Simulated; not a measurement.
An input:

```yaml
crystal:
  lattice:
    - [4.1617684997, 0.0, 0.0]
    - [-2.0808842499, 3.6041972454, 0.0]
    - [0.0, 0.0, 2.5001421832]
  atoms:
    - { symbol: Cu, position: [0.0, 1.0, 1.0] }
    - { symbol: Cu, position: [0.3333333333, 0.6666666667, 0.5] }
    - { symbol: Cu, position: [0.6666666667, 0.3333333333, 0.5] }
hamiltonian:
  xc: revpbe
  pseudopotentials:
    kind: paw
    paw:
      Cu: "pseudopotentials/Cu.paw"
basis:
  ecutwfc: 420
  fft_grid_basis: typed
kpoints:
  mp_grid: { grid: [12, 12, 16], shift: [0, 0, 0] }
magnetization:
  spin_polarized: false
scf:
  occupations: { method: fermi_dirac, width: 0.1 }
output:
  stress: true
  write_density: true
  write_potential: true
  elf: true
  volumetric_format: npy
```

Output

```
Engine: dft, aarch64-unknown-linux-gnu
Pseudopotentials: kind: paw
Pseudopotential: Cu, paw, valence charge 19, recommended cutoff 420 eV (normal) 
Functional definition: revPBE
  parameter kappa = 1.245
  parameter beta = 0.06672455060314922
  exchange = pbe_x(kappa = kappa, mu = beta*pi^2/3)
  correlation = pbe_c(beta = beta)
Crystal: 3 atoms, lattice volume = 37.502 Å³
Basis set: ecut = 420 eV, 711 PW (Γ)
Bands: 35, of which v1, the nominal top of the filled ones, is band 29 counted from 1 (28 counted from 0)
Symmetry: 24 space group operations
Space group: P6/mmm (ITA 191), of the structure as read, at distance tolerance 3.3e-5 Å
k-points: 171 of 2304
Non-local potential: Cu, projectors of the file, l = 0: 3, l = 1: 2, l = 2: 3, l = 3: 1
PAW form: soft (Blöchl's): semilocal exchange-correlation on the pseudo side does not see the compensation charge
PAW frozen core: Cu, regenerated for the run's functional, and the local potential with it (the file was generated under x = pbe(κ = 0.804, μ = 0.2195149727645171), c = pbe(β = 0.06672455060314922))
PAW one-centre angular grid: Cu, 590 points (default); XC on 64 Gauss nodes
Initial density: superposition of atomic densities (neutral atoms: chi_scale 0, normalization atom), corrected by the library's trained network
Initial wavefunctions: pseudopotential atomic-orbital guess
Functional: x = revpbe(κ = 1.245, μ = 0.2195149727645171), c = pbe(β = 0.06672455060314922)
SCF iter   1: F=—  HF=-19886.414439 eV  |F-HF|=—  |Δ(HF+E_count)|=         —  Δρ=7.41e-3  dr2=1.11e-2  ethr=1.77e-3  ⟨swp⟩=5.3  Hψ=19900  notcnv=0  defer=60
SCF iter   2: F=—  HF=-19886.412856 eV  |F-HF|=—  |Δ(HF+E_count)|=   1.58e-3  Δρ=2.25e-3  dr2=1.28e-3  ethr=1.95e-5  ⟨swp⟩=2.6  Hψ=10416  notcnv=0  defer=61
SCF iter   3: F=—  HF=-19886.412758 eV  |F-HF|=—  |Δ(HF+E_count)|=   9.84e-5  Δρ=6.08e-4  dr2=8.17e-5  ethr=2.24e-6  ⟨swp⟩=1.0  Hψ=5760  notcnv=0  defer=61
SCF iter   4: F=—  HF=-19886.412755 eV  |F-HF|=—  |Δ(HF+E_count)|=   2.48e-6  Δρ=4.89e-5  dr2=3.06e-7  ethr=1.43e-7  ⟨swp⟩=2.5  Hψ=8854  notcnv=0  defer=61
SCF iter   5: F=—  HF=-19886.412756 eV  |F-HF|=—  |Δ(HF+E_count)|=   4.80e-7  Δρ=3.29e-5  dr2=1.74e-7  ethr=5.38e-10  ⟨swp⟩=2.0  Hψ=10612  notcnv=0  defer=61
SCF iter   6: F=-19886.412756 eV  HF=-19886.412756 eV  |F-HF|=3.27e-9  |Δ(HF+E_count)|=   6.35e-8  Δρ=6.58e-6  dr2=7.81e-9  ethr=1.75e-10  ⟨swp⟩=10.5  Hψ=39259  notcnv=0
SCF 1 converged in 6 iterations: F = -19886.412756 eV  dr2 = 7.81e-9
SCF converged after 6 iterations
Free energy (F): -19886.412756 eV
Harris-Foulkes:  -19886.412756 eV  (|F-HF|=3.27e-9)
Internal energy: -19886.380656 eV  (E = F + TS)
E sigma→0 (E₀):  -19886.396706 eV
Entropy (-TS):   -0.032099 eV (-10.700 meV/atom)
Fermi energy:    15.701702 eV
--- Per-component energies (eV) ---
  E_band       = -1132.661961
  E_kinetic    = 897.839345
  E_local      = -12495.603142  (includes V_loc(G=0)·N_el)
  E_nonlocal   = 1171.767101
  E_hartree    = 5498.944491
  E_xc         = -267.421139
  E_vxc        = -344.628051  (∫ρ·V_xc dr)
  E_paw        = -5002.946588  (= ΣΔE_a)
  E_vpaw       = -1359.931822  (= ΣTr[D̂ρ^β])
  E_aug_tail   = 0.000848  (compensation charges beyond the density's cutoff)
  E_ewald      = -9688.871712
  E_core_change = -0.089859  (= ΣΔE_core)
  E_smearing   = -0.032099  (= −TS)
  E_closure    = 0.000000  (closes the sum)
  Σ components = -19886.412756   (vs F -19886.412756, Δ=0.00e0)
--- Stress (GPa, compression-positive) ---
        0.124076       0.000000       0.000000
        0.000000       0.124076       0.000000
        0.000000       0.000000      -0.263682
  P = ⅓ Tr σ = -0.0052 GPa (-0.052 kbar)
--- Band table (eV; the first three rows and the last of 171) ---
  k-point 0: bands = ["-96.8815", "-96.8650", "-96.8037", "-54.2389", "-54.2389", "-54.1687", "-54.1687", "-54.1462", "-54.1304", "-54.1029", "-54.1024", "-54.1024", "6.7206", "11.4277", "12.2698", "12.2698", "12.3163", "12.3267", "12.3267", "12.6507", "13.0684", "13.0684", "13.4294", "13.4294", "13.4792", "13.4792", "14.2035", "14.2035", "20.0968", "20.0968", "20.1171", "20.1171", "21.5192", "21.6646", "30.2698"]
  k-point 1: bands = ["-96.8813", "-96.8648", "-96.8035", "-54.2387", "-54.2387", "-54.1683", "-54.1683", "-54.1489", "-54.1331", "-54.1057", "-54.1024", "-54.1024", "6.8194", "11.4754", "12.2429", "12.2429", "12.3010", "12.3010", "12.3898", "12.6974", "13.0353", "13.0353", "13.4720", "13.4720", "13.4722", "13.4722", "14.1861", "14.1861", "20.1934", "20.1934", "20.2288", "20.2288", "21.5650", "21.7020", "29.0711"]
  k-point 2: bands = ["-96.8806", "-96.8642", "-96.8029", "-54.2379", "-54.2379", "-54.1670", "-54.1670", "-54.1567", "-54.1407", "-54.1137", "-54.1024", "-54.1024", "7.1130", "11.6087", "12.1626", "12.1626", "12.2294", "12.2294", "12.6026", "12.8361", "12.9788", "12.9788", "13.4467", "13.4467", "13.5623", "13.5623", "14.1432", "14.1432", "20.4773", "20.4773", "20.5566", "20.5566", "21.7064", "21.8167", "26.8811"]
  k-point 170: bands = ["-96.8670", "-96.8670", "-96.7978", "-54.2448", "-54.2106", "-54.2106", "-54.1942", "-54.1942", "-54.1716", "-54.1485", "-54.1014", "-54.1014", "11.1232", "11.7847", "11.7847", "12.0400", "12.1269", "12.1269", "12.7952", "12.7952", "13.1745", "13.1745", "13.4154", "14.1663", "14.1895", "14.3489", "14.3489", "16.3339", "18.0089", "18.0089", "19.6102", "19.6102", "20.6903", "28.3838", "29.3169"]
```

Run time: the revPBE equation of state behind this (3 atoms in its input) took 10 s of wall time on 2 threads (processor not recorded). The program was a development build.
